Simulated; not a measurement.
# CrSb: the cost of one run

Method: DFT PBEsol, scalar-relativistic, plane waves, PAW.

1 further run of the same task is left out (it didn't finish).

**1. The system as given**

The structure is hexagonal, space group P6_3/mmc (No. 194). Conventional cell: a = 4.122 Å, b = 4.122 Å, c = 5.458 Å, α = 90.00°, β = 90.00°, γ = 120.00°. Cr (site symmetry -3m) is surrounded by 2 Cr at 2.73 Å and 6 Sb at 2.74 Å. Around Sb (site symmetry -6m2) lie 6 Cr at 2.74 Å.

As a file:

```
Cr Sb
1.0
     4.12165    0.00000    0.00000
    -2.06082    3.56945    0.00000
     0.00000    0.00000    5.45807
Cr Sb
2 2
Direct
  0.00000 0.00000 0.00000
  0.00000 0.00000 0.50000
  0.33333 0.66667 0.25000
  0.66667 0.33333 0.75000
```

Starting moments: Cr 2.00 μB.

**2. Full relaxation**

Contents of input.yaml:

```yaml
crystal:
  lattice:
    - [4.121646916, 0.0, 0.0]
    - [-2.060823458, 3.5694509347, 0.0]
    - [0.0, 0.0, 5.4580732225]
  atoms:
    - { symbol: Cr, position: [0.0, 0.0, 0.0], spin: 2.0 }
    - { symbol: Cr, position: [0.0, 0.0, 0.5], spin: 2.0 }
    - { symbol: Sb, position: [0.3333333333, 0.6666666667, 0.25] }
    - { symbol: Sb, position: [0.6666666667, 0.3333333333, 0.75] }
basis:
  ecutwfc: 420
  ecutrho_ratio: 4
kpoints:
  mp_grid: { grid: [10, 10, 6] }
hamiltonian:
  xc: pbesol
scf:
  occupations: { method: gaussian, width: 0.05 }
output:
  forces: true
  stress: true
  eigenvalues: true
  populations: true
magnetization:
  spin_polarized: true
relax:
  f_tol: 0.01
  max_steps: 60
  cell: { stress_tol: 0.04 }
```

What time and memory should one allow on 4 threads of an x86-64 CPU, shared host?

About 34 s, with a peak of 0.71 GiB.
